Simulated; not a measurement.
# Property card for Ta3Ge

Method: DFT PBE, scalar-relativistic, plane waves, PAW.

Plane waves to 420 eV, a k mesh through Γ of 12×12×12 on the computed 4-atom cell and Gaussian smearing (0.10 eV); no spin polarisation.

The structure is relaxed at this level of theory with its symmetry kept, and needn't be the ground state of this composition.

```cif
data_structure
_symmetry_space_group_name_H-M 'Fm-3m'
_symmetry_Int_Tables_number 225
_cell_length_a 6.5317
_cell_length_b 6.5317
_cell_length_c 6.5317
_cell_angle_alpha 90.000
_cell_angle_beta 90.000
_cell_angle_gamma 90.000
_cell_volume 278.66
loop_
_atom_site_label
_atom_site_type_symbol
_atom_site_symmetry_multiplicity
_atom_site_Wyckoff_symbol
_atom_site_fract_x
_atom_site_fract_y
_atom_site_fract_z
_atom_site_occupancy
Ta1 Ta 8 c 0.25000 0.75000 0.75000 1
Ta2 Ta 4 b 0.50000 0.00000 0.00000 1
Ge1 Ge 4 a 0.00000 0.00000 0.00000 1
```

| Item | Value |
| --- | --- |
| Space group | Fm-3m (No. 225) |
| Volume per atom | 17.42 Å³ |
| Formation energy from the elements' standard states (uncorrected) | +0.102 eV/atom |
| Kohn–Sham band gap | none (metal) |
| Density of states at the Fermi level | 3.4 states/eV per cell |
| Orbital (Löwdin) character within 0.5 eV of the Fermi level | Ta 5d 82 %, unprojected 5 % |
| Bader charge by site (e) | Ta (2 in the cell) 0.42, Ta (1 in the cell) -0.13, Ge (1 in the cell) -0.71 |

Spin-orbit coupling is left out, which matters for the bands of heavy elements.

Another cell of Ta3Ge relaxed alike, in P4/mmm, lies 280 meV/atom lower, so this cell isn't the stable form at this level.

The cell was found from a structure generator's guess, not taken from experiment. Löwdin shares on free-atom orbitals overweight diffuse shells.

Wall time of the runs with 4 atoms in the input, where recorded: PBE cell relaxation (2 runs), 38 to 81 s each; PBE single point, 66 s. They ran on one thread of Arm Neoverse V2. Launch command: `dft run input.yaml --threads 1 --pin off --max-ram 2560MiB --backend cpu --events-out ev --progress --plain --runs-dir out`. This isn't a like-for-like benchmark. The hosts were shared, so the times are rough. The program was a development build.
